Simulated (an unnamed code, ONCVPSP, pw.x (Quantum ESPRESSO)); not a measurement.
## From atom to crystal: ONCV potential for copper (Cu)

```
Element                 : Cu (Z = 29)
Generator               : ONCVPSP 4.0.1
Type                    : optimised norm-conserving Vanderbilt (ONCV)
Functional              : PBE
Relativity              : scalar-relativistic
Frozen core             : [Ne] 3s2
Valence charge          : 17
Reference configuration : 3p6 3d10 4s1
Partial waves           : 4s: rc 1.85 bohr, ncon 4, nbas 8, qcut 3.3 1/bohr, 2 projectors, debl 3.5 Ha; 3p: rc 1.20 bohr, ncon 4, nbas 9, qcut 11.3 1/bohr, 2 projectors, debl 3.9 Ha; 3d: rc 1.60 bohr, ncon 4, nbas 8, qcut 9.2 1/bohr, 2 projectors, debl 3 Ha
Local potential         : polynomial inside 1.05 bohr (lpopt 5, dvloc0 2 Ha)
Core correction         : none
```

Atomic tests: cutoffs needed: 44 Ha and 52 Ha (the cutoffs (Ha) at which the residual kinetic energy of the hardest occupied pseudo-wave falls to 1 and 0.1 mHa per electron); ghost test: no bound ghost flagged; GHOST(+) flagged for s at 45.7 eV; configuration tests: 1 of 4 tests not solved or not reliable.

Crystal test: bcc Cu in pw.x 7.5, no spin, 16³ k-points, Fermi–Dirac smearing 0.01 Ry, cutoffs 120/480 Ry. The reference is all-electron LAPW (unnamed code) with the same functional, mesh and smearing; V0 and B0 come from Birch–Murnaghan fits to the pressures at five volumes. Errors are pseudo minus all-electron; Δ is the rms difference of the E(V) curves that follow from these fits, minima aligned, over ±6 % about the mean V0. Mesh and smearing are coarse, so the numbers serve the comparison and aren't converged zero-temperature values; the lattice is a test structure that the element need not adopt.

| V (Å³/atom) | P all-electron (GPa) | P pseudo (GPa) |
| --- | --- | --- |
| 11.418 | 7.97 | 6.27 |
| 11.719 | 3.63 | 0.95 |
| 12.019 | -0.10 | -3.67 |
| 12.319 | -3.30 | -7.60 |
| 12.620 | -6.04 | -10.84 |

All-electron: a0 = 2.885 Å (V0 = 12.01 Å³/atom), B0 = 138.4 GPa.

Pseudopotential: mean pressure error (GPa): -3.41; a0 (Å): 2.866; a0 error (%): -0.66; B0 error (%): +36.2; Δ (meV/atom): 8.4. This is a poor potential for the solid. Atomic configuration tests: 1 of 4 tests not solved or not reliable.

**Question.** At the middle volume, how do free energy and pressure move when the wave cutoff is lowered (ecutrho kept at four times it)?

**Answer.**

| cutoff (Ry) | shift of F (meV/atom) | shift of P (GPa) |
| --- | --- | --- |
| 54 | +20592.7 | -1244.05 |
| 72 | +1683.4 | -155.96 |
| 96 | +53.8 | -7.36 |

The run at the middle volume (145 k-points, 9 iterations) took about 55 s on one core of a shared host (Intel(R) Xeon(R) Platinum 8375C CPU @ 2.90GHz, 128 threads, 992 GiB, load 59).
